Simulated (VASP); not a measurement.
**AgCl: single point with PBE+D3(BJ)**

**Experimental background.**

A printed reference work, data compilation reports, for a bulk crystal of AgCl: band gap 3.249 eV (indirect).

Crystal: AgCl.

```
CELL_PARAMETERS angstrom
0.00000 2.75542 2.75542
2.75542 0.00000 2.75542
2.75542 2.75542 0.00000
ATOMIC_POSITIONS crystal
Ag 0.00000 0.00000 0.00000
Cl 0.50000 0.50000 0.50000
```

| Property | Result |
| --- | --- |
| Program | VASP 6.6.1 |
| Task | single point |
| Functional | PBE |
| Dispersion | D3(BJ) |
| Potentials or basis | VASP PAW PBE potentials, release 64 (Ag, Cl) |
| Cutoff | 500 eV |
| k mesh | 8 × 8 × 8 |
| Occupations | gaussian, width 0.02 eV |
| Spin | no spin polarisation |

```
Pressure                   : -0.2 GPa
Band gap on the k mesh     : 0.90 eV (least direct gap 3.24 eV)
Dispersion energy per atom : -0.338 eV
```

Levels at points of the mesh, in eV from the valence-band top:
| k point | band 6 | band 7 | band 8 | band 9 | band 10 | band 11 | band 12 | band 13 |
| --- | --- | --- | --- | --- | --- | --- | --- | --- |
| (0.00, 0.00, 0.00) | -2.48 | -2.40 | -2.40 | -2.40 | 0.90 | 10.85 | 10.85 | 10.85 |
| (0.50, 0.00, 0.00) | -2.13 | -1.81 | 0.00 | 0.00 | 4.19 | 6.64 | 7.64 | 7.64 |
| (0.50, 0.50, 0.00) | -2.28 | -2.01 | -2.01 | -1.91 | 2.35 | 8.00 | 8.70 | 11.61 |

It took 9.5 s on 1 thread of Intel Xeon 8481C, on a shared host, peak memory 0.17 GiB.

A measured gap of AgCl is 3.249 eV (indirect; a printed reference work, data compilation); the calculated 0.90 eV misses it by -2.34 eV. So large a miss can be the level of theory's own, or it may mean another phase, state or a wrong row. Spin-orbit coupling on Ag is left out. The value is that of PBE+D3(BJ) on a finite k mesh, which can miss the band edges, without temperature or zero-point motion. Semilocal functionals fall short of measured gaps as a rule.
